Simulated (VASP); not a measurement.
# H₂Te: harmonic vibrations of a molecule

H₂Te, molecule in box, 3 atoms in the cell. OptB86b-vdW, harmonic vibrations; PAW potentials Te, H (PBE set).

## Input

INCAR.step1:
```
SYSTEM = TeH2
PREC     = Accurate       ! precision mode
ENCUT    = 250            ! plane-wave cutoff, eV
EDIFF    = 1E-8           ! SCF threshold, eV
ISMEAR   = 0              ! smearing method
SIGMA    = 0.01           ! smearing width, eV
ISYM     = 0            
LREAL    = .FALSE.        ! projectors in reciprocal space
LASPH    = .TRUE.         ! aspherical terms in the spheres
NELM     = 100            ! most SCF steps
ALGO     = Normal         ! electronic algorithm
LWAVE    = .FALSE.        ! write WAVECAR
LCHARG   = .FALSE.        ! write CHGCAR
GGA      = MK             ! functional
LUSE_VDW = .TRUE.       
AGGAC    = 0.0          
PARAM1   = 0.1234       
PARAM2   = 1.0          
IBRION   = 2              ! ionic algorithm
NSW      = 150            ! ionic steps
ISIF     = 2              ! what is computed and relaxed
EDIFFG   = -0.05          ! ionic threshold
POTIM    = 0.5            ! step
```

INCAR.step2, as INCAR.step1 but for:
```
- EDIFF = 1E-8
- IBRION = 2
- NSW = 150
- ISIF = 2
- EDIFFG = -0.05
- POTIM = 0.5
+ EDIFF = 1E-7
+ IBRION = 5
+ NFREE = 2
+ POTIM = 0.015
+ NSW = 1
```

KPOINTS:
```
k-points
0
Gamma
  1 1 1
```

POSCAR.step1:
```
TeH2
1.0
   11.0000000000      0.0000000000      0.0000000000
    0.0000000000     11.0000000000      0.0000000000
    0.0000000000      0.0000000000     10.0000000000
Te H
1 2
Direct
    0.5657545500      0.4415863600      0.5429100000
    0.5360000000      0.5891500000      0.5436200000
    0.4366090900      0.4146681800      0.4631800000
```

Commands (each step's output is kept before the next begins):
```
cat potpaw_PBE.64/Te/POTCAR potpaw_PBE.64/H/POTCAR > POTCAR
cp INCAR.step1 INCAR
cp POSCAR.step1 POSCAR
mpirun -np 4 vasp_gam > vasp.out
cp CONTCAR POSCAR
cp INCAR.step2 INCAR
mpirun -np 4 vasp_gam > vasp.out
```

## Result

- Vibrations (cm⁻¹; a negative value is imaginary): 2084, 2080, 853
- Zero-point energy (eV): 0.311
- Translations and rotations, which should read zero (cm⁻¹): -38, -7, -1, 1, 3, 37
- Vibrational entropy at 298 K (meV/K): 0.007
- Displaced cells: 18
- Ionic steps, all stages: 22
- Electronic steps, all stages: 382

VASP 6.6.1 took 2445 s on 4 cores (Intel Xeon Platinum 8259CL @ 2.50GHz (Skylake/Cascade Lake)), a shared host.
